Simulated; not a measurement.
# CrPdO2 (R-3m): single point with PBE

Aim: the single point of CrPdO2 with PBE.

Everything below comes from runs of the program. Logs are shortened: lines on timing, memory, paths and dates and some standing lists are left out, and cuts for length are marked.

## Step 1: The crystal as given

The structure is trigonal, space group R-3m (No. 166). Conventional cell: a = 3.313 Å, b = 3.313 Å, c = 18.764 Å, α = 90.00°, β = 90.00°, γ = 120.00°. Around Pd (site symmetry -3m) lie 2 O at 2.00 Å. Cr (site symmetry -3m) has 6 O at 2.22 Å as nearest neighbours. O (site symmetry 3m) is surrounded by 1 Pd at 2.00 Å and 3 Cr at 2.22 Å.

The cell was built by a generator and needn't be a form met in nature.

## Step 2: Single point, PBE, collinear spin, ferromagnetic start

Input file input.yaml:

```yaml
crystal:
  lattice:
    - [1.65662731, 0.95645422, 6.2547249]
    - [-1.65662731, 0.95645422, 6.2547249]
    - [0.0, -1.91290845, 6.2547249]
  atoms:
    - { symbol: Pd, position: [0.0, 0.0, 0.0] }
    - { symbol: Cr, position: [0.5, 0.5, 0.5], spin: 4.5 }
    - { symbol: O, position: [0.1066, 0.1066, 0.1066] }
    - { symbol: O, position: [0.8934, 0.8934, 0.8934] }
hamiltonian:
  xc: pbe
  pseudopotentials: { kind: paw }
magnetization:
  spin_polarized: true
kpoints:
  mp_grid: { grid: [9, 9, 9] }
scf:
  occupations: { method: fermi_dirac, width: 0.05 }
output:
  forces: true
  stress: true
  eigenvalues: true
```

Potentials or basis: built-in PAW.

Command:

```bash
> dft run input.yaml --threads 2 --pin off --max-ram 5120MiB --backend cpu --events-out ev --progress --plain --runs-dir out
```

What it wrote:

```text
Warning: RAYON_NUM_THREADS=2 ignored (pool sized by the plan → 2); use --threads N
basis.fft_grid_basis auto: the FFT boxes are laid along the combinations [[1, 0, -1], [0, 1, -1], [0, 0, 1]] of the cell's own vectors, 3.313, 3.313 and 6.541 Å long. The dense box has 24×24×45 points. Along the cell's own vectors, as sized, it would have 45×45×45, 3.52 times as many. Of the 12 symmetry operations that the crystal satisfies within crystal.symmetry.tolerance (time reversal apart; of a slab, those that keep its plane) the dense box along the cell's own vectors carries 12, and the one as laid loses 8 of those. basis.fft_grid_basis: typed keeps the cell's own vectors: state it where this run's energies or levels are differenced outside the engine with another run's, or held beside a run that keeps those vectors.
Engine: dft, aarch64-unknown-linux-gnu
Pseudopotentials: kind: paw
Pseudopotential: Pd, paw, valence charge 18, recommended cutoff 420 eV (normal), Pd.paw
Pseudopotential: Cr, paw, valence charge 14, recommended cutoff 420 eV (normal), Cr.paw
Pseudopotential: O, paw, valence charge 6, recommended cutoff 420 eV (normal), O.paw
Functional definition: PBE
  parameter kappa = 0.804
  parameter beta = 0.06672455060314922
  exchange = pbe_x(kappa = kappa, mu = beta*pi^2/3)
  correlation = pbe_c(beta = beta)
Crystal: 4 atoms, lattice volume = 59.463 Å³
Basis set: ecut = 420 eV, 1209 PW (Γ), FFT grids on a1−a3, a2−a3, a3, exchange–correlation on 48×48×90 points (8 copies of the dense FFT grid, shifted against one another)
Bands: 30, of which v1, the nominal top of the filled ones, is band 22 counted from 1 (21 counted from 0)
Symmetry: 12 space group operations
Space group: R-3m (ITA 166), of the structure as read, at distance tolerance 3.9e-5 Å
Magnetic group: BNS 166.97 (UNI 1327), of the structure as read, at distance tolerance 3.9e-5 Å
k-points: 85 of 729
Non-local potential: Pd, projectors of the file, l = 0: 2, l = 1: 2, l = 2: 2, l = 3: 1
Non-local potential: Cr, projectors of the file, l = 0: 3, l = 1: 2, l = 2: 3, l = 3: 1
Non-local potential: O, projectors of the file, l = 0: 2, l = 1: 2, l = 2: 1
PAW form: soft (Blöchl's): semilocal exchange-correlation on the pseudo side does not see the compensation charge
PAW one-centre angular grid: Pd, 590 points (default); XC on 64 Gauss nodes
PAW one-centre angular grid: Cr, 590 points (default); XC on 64 Gauss nodes
PAW one-centre angular grid: O, 110 points (default); XC on 64 Gauss nodes
Initial density: superposition of atomic densities (chi_scale 0.1, normalization cell, long waves kept (reshape's long-wave potential 0.13 eV rms))
Starting moments: Σ|m| = 4.5 μB on 1 of 4 sites
Initial wavefunctions: pseudopotential atomic-orbital guess
Functional: x = pbe(κ = 0.804, μ = 0.2195149727645171), c = pbe(β = 0.06672455060314922)
SCF iter   1: F=—  HF=-11485.602707 eV  |F-HF|=—  |Δ(HF+E_count)|=         —  Δρ=8.74e-2 (↑8.74e-2 ↓6.00e-2)  dr2=2.15e1  dr2_m=2.85e-1  M=3.602 μB ∫|m|=4.516 μB  β_m=0.30  ethr=3.10e-3  ⟨swp⟩=5.3  Hψ=17756  notcnv=0
Mixer restart at iter 1: flushing history
preconditioner: auto → Kerker (q_TF=auto, 2.595 Å⁻¹)  [metal: Δε(μ)=0.003 eV  Ē_g=9.533 eV  σ=0.050 eV  W_gap=0.01  n_scr=22 (ndim 8)  ℏωp=25.5 eV  f_vac=0.016  D(μ)=5.31/eV (n_scr^D=66)]
spin=Collinear: Kerker preconditioning applied to the charge; magnetization (m = ρ↑ − ρ↓) channel mixes plain (no charge-response kernel on spin).
SCF iter   2: F=—  HF=-11484.034008 eV  |F-HF|=—  |Δ(HF+E_count)|=    1.57e0  Δρ=4.97e-2 (↑4.97e-2 ↓3.52e-2)  dr2=7.78e-1  dr2_m=5.54e-1  M=3.015 μB ∫|m|=3.636 μB  β_m=0.30  ethr=3.10e-3  ⟨swp⟩=2.2  Hψ=11036  notcnv=0  defer=213
SCF iter   3: F=—  HF=-11484.077201 eV  |F-HF|=—  |Δ(HF+E_count)|=   4.32e-2  Δρ=3.65e-2 (↑3.65e-2 ↓2.39e-2)  dr2=3.93e-1  dr2_m=2.94e-1  M=2.988 μB ∫|m|=3.590 μB  β_m=0.34  ethr=1.77e-3  ⟨swp⟩=2.0  Hψ=7225  notcnv=0  defer=223
SCF iter   4: F=—  HF=-11484.277893 eV  |F-HF|=—  |Δ(HF+E_count)|=   2.01e-1  Δρ=2.07e-2 (↑2.07e-2 ↓1.22e-2)  dr2=1.31e-1  dr2_m=8.36e-2  M=2.940 μB ∫|m|=3.516 μB  β_m=0.58  ethr=8.93e-4  ⟨swp⟩=2.0  Hψ=6748  notcnv=0  defer=223
SCF iter   5: F=—  HF=-11484.346184 eV  |F-HF|=—  |Δ(HF+E_count)|=         —  Δρ=3.84e-3 (↑3.84e-3 ↓1.86e-3)  dr2=2.61e-2  dr2_m=1.19e-3  M=2.924 μB ∫|m|=3.442 μB  β_m=0.58  ethr=2.97e-4  ⟨swp⟩=2.1  Hψ=9790  notcnv=0  defer=241
Mixer restart at iter 5: flushing history
SCF iter   6: F=—  HF=-11484.343319 eV  |F-HF|=—  |Δ(HF+E_count)|=   2.86e-3  Δρ=1.73e-3 (↑1.73e-3 ↓1.35e-3)  dr2=4.01e-3  dr2_m=2.48e-4  M=2.928 μB ∫|m|=3.454 μB  β_m=0.66  ethr=5.94e-5  ⟨swp⟩=2.0  Hψ=6438  notcnv=0  defer=241
SCF iter   7: F=—  HF=-11484.343153 eV  |F-HF|=—  |Δ(HF+E_count)|=   1.66e-4  Δρ=6.37e-4 (↑6.20e-4 ↓6.37e-4)  dr2=1.47e-3  dr2_m=2.70e-5  M=2.928 μB ∫|m|=3.449 μB  β_m=0.71  ethr=9.11e-6  ⟨swp⟩=2.0  Hψ=8742  notcnv=0  defer=243
SCF iter   8: F=—  HF=-11484.343493 eV  |F-HF|=—  |Δ(HF+E_count)|=   3.40e-4  Δρ=6.54e-4 (↑6.54e-4 ↓2.86e-4)  dr2=4.73e-4  dr2_m=2.61e-5  M=2.931 μB ∫|m|=3.455 μB  β_m=0.86  ethr=3.34e-6  ⟨swp⟩=1.7  Hψ=6234  notcnv=0  defer=246
SCF iter   9: F=—  HF=-11484.343581 eV  |F-HF|=—  |Δ(HF+E_count)|=   8.75e-5  Δρ=1.57e-4 (↑1.57e-4 ↓1.36e-4)  dr2=8.79e-5  dr2_m=6.45e-7  M=2.930 μB ∫|m|=3.453 μB  β_m=0.83  ethr=1.07e-6  ⟨swp⟩=2.2  Hψ=6657  notcnv=0  defer=246
SCF iter  10: F=—  HF=-11484.343271 eV  |F-HF|=—  |Δ(HF+E_count)|=   3.10e-4  Δρ=1.44e-4 (↑1.44e-4 ↓5.62e-5)  dr2=4.70e-5  dr2_m=1.51e-6  M=2.930 μB ∫|m|=3.452 μB  β_m=0.87  ethr=2.00e-7  ⟨swp⟩=2.1  Hψ=8065  notcnv=0  defer=246
SCF iter  11: F=—  HF=-11484.343268 eV  |F-HF|=—  |Δ(HF+E_count)|=   3.54e-6  Δρ=1.90e-5 (↑1.86e-5 ↓1.90e-5)  dr2=2.41e-6  dr2_m=5.60e-8  M=2.930 μB ∫|m|=3.453 μB  β_m=0.94  ethr=1.07e-7  ⟨swp⟩=1.5  Hψ=5624  notcnv=0  defer=246
SCF iter  12: F=—  HF=-11484.343267 eV  |F-HF|=—  |Δ(HF+E_count)|=   3.14e-7  Δρ=9.67e-6 (↑9.67e-6 ↓5.97e-6)  dr2=3.65e-7  dr2_m=4.17e-9  M=2.931 μB ∫|m|=3.453 μB  β_m=0.97  ethr=5.47e-9  ⟨swp⟩=2.4  Hψ=7580  notcnv=0  defer=246
SCF iter  13: F=-11484.343267 eV  HF=-11484.343267 eV  |F-HF|=5.02e-9  |Δ(HF+E_count)|=   1.62e-8  Δρ=2.39e-6 (↑2.39e-6 ↓2.12e-6)  dr2=1.52e-8  dr2_m=2.14e-10  M=2.931 μB ∫|m|=3.454 μB  ethr=2.27e-10  ⟨swp⟩=6.2  Hψ=18260  notcnv=0
SCF 1 converged in 13 iterations: F = -11484.343267 eV  dr2 = 1.52e-8
SCF converged after 13 iterations
Magnetization: 2.9306 μB (23.4653 up, 20.5347 down)
Absolute magnetization: 3.4542 μB (∫|ρ↑−ρ↓|, with the PAW one-centre terms)
Spin contamination: 0.1500 ħ² per cell (⟨S²⟩ above its minimum at these occupations)
Per-site moments (μB) at R_I (Å): [(-0.06167316153115756, 0.8251076719957501), (2.739815826869474, 0.9158592829563474), (-0.0866148891953335, 0.8251076719957501), (-0.08661488919533396, 0.8251076719957509)]
Free energy (F): -11484.343267 eV
Harris-Foulkes:  -11484.343267 eV  (|F-HF|=5.02e-9)
Internal energy: -11484.336474 eV  (E = F + TS)
E sigma→0 (E₀):  -11484.339870 eV
Entropy (-TS):   -0.006794 eV (-1.698 meV/atom)
Fermi energy:    9.052093 eV
--- Per-component energies (eV) ---
  E_band       = -606.755261
  E_kinetic    = 1187.577669
  E_local      = -4867.029104  (includes V_loc(G=0)·N_el)
  E_nonlocal   = 395.039533
  E_hartree    = 1941.652924
  E_xc         = -447.834837
  E_vxc        = -566.967388  (∫ρ·V_xc dr)
  E_paw        = -5261.167635  (= ΣΔE_a)
  E_vpaw       = -638.681947  (= ΣTr[D̂ρ^β])
  E_aug_tail   = 0.005492  (compensation charges beyond the density's cutoff)
  E_ewald      = -4432.580515
  E_smearing   = -0.006794  (= −TS)
  E_closure    = -0.000000  (closes the sum)
  Σ components = -11484.343267   (vs F -11484.343267, Δ=0.00e0)
--- Forces (eV/Å), atoms counted from 1 ---
  atom   1  Pd     0.00000000     0.00000000     0.00000000
  atom   2  Cr    -0.00000000     0.00000000     0.00000000
  atom   3  O      0.00000000    -0.00000000     2.21231515
  atom   4  O     -0.00000000     0.00000000    -2.21231515
  max |Σ_I F_I| component: 6.61e-30 eV/Å
--- Stress (GPa, compression-positive) ---
      -24.866776       0.000000      -0.000000
        0.000000     -24.866776      -0.000000
       -0.000000      -0.000000     -18.116708
  P = ⅓ Tr σ = -22.6168 GPa (-226.168 kbar)
--- Band table (eV; the first three rows and the last of 170) ---
  k-point 0 ↑: bands = ["-74.7633", "-64.2246", "-40.9220", "-40.2581", "-40.2581", "-35.5361", "-35.5088", "-35.5088", "-9.4388", "-8.5419", "2.4461", "4.6542", "4.6542", "5.8187", "6.1358", "6.8366", "6.8366", "7.3422", "7.3422", "7.5261", "7.5261", "7.9541", "7.9541", "8.0786", "10.7798", "10.7798", "11.2596", "14.3410", "16.0489", "21.0852"]
  k-point 1 ↑: bands = ["-74.7630", "-64.2241", "-40.9216", "-40.2621", "-40.2592", "-35.5353", "-35.5141", "-35.5100", "-9.3795", "-8.5441", "2.5383", "4.4767", "4.7016", "5.8235", "6.1934", "6.5700", "6.5817", "7.3363", "7.4562", "7.5598", "7.5689", "7.9898", "8.1151", "8.1346", "10.5842", "10.7158", "11.5667", "14.7961", "16.1361", "21.3125"]
  k-point 2 ↑: bands = ["-74.7624", "-64.2230", "-40.9205", "-40.2723", "-40.2618", "-35.5332", "-35.5275", "-35.5132", "-9.2229", "-8.5532", "2.7792", "4.1789", "4.8270", "5.2794", "6.0608", "6.1478", "6.6897", "7.3555", "7.6032", "7.6598", "7.7842", "8.0854", "8.2603", "8.4115", "10.2337", "10.5674", "12.1888", "15.7308", "16.4879", "20.2676"]
  k-point 84 ↓: bands = ["-74.8211", "-61.0283", "-41.0018", "-40.3104", "-40.3075", "-32.3851", "-32.3801", "-32.3634", "-9.2667", "-8.9349", "3.9378", "4.1773", "5.2460", "5.3452", "5.5639", "5.7642", "6.3540", "7.3021", "7.4523", "8.4865", "8.5671", "10.9287", "11.0600", "11.3404", "11.7243", "11.9244", "13.4115", "13.6657", "17.7794", "20.0768"]
```

Run time: 12 s. Hardware: 2 threads of Arm Neoverse V1, shared host; peak memory 0.51 GiB.

Results:

```
Free energy            : -11484.3433 eV
Pressure               : -22.6 GPa
Largest force          : 2.212 eV/Å
Band gap on the k mesh : none (metal or under the smearing width)
Net moment             : 2.93 μB per cell
Absolute moment        : 3.45 μB per cell
Site moments           : Pd -0.06; Cr +2.74; O -0.09 μB
```

Forces in eV/Å, atoms in the order of the input:
```
Pd   0.000  0.000  0.000
Cr   0.000  0.000  0.000
O    0.000  0.000  2.212
O    0.000  0.000 -2.212
```

Caveat: the pressure holds a Pulay correction of +0.4 GPa for the finite cutoff; a cell with one magnetic atom can't hold antiferromagnetic order, which such compounds often take; semilocal functionals often make such compounds metallic where correlation or magnetic order opens a gap, which also shifts bond lengths; forces of over 1 eV/Å show positions far from the minimum, so gaps and moduli don't describe the material at rest.
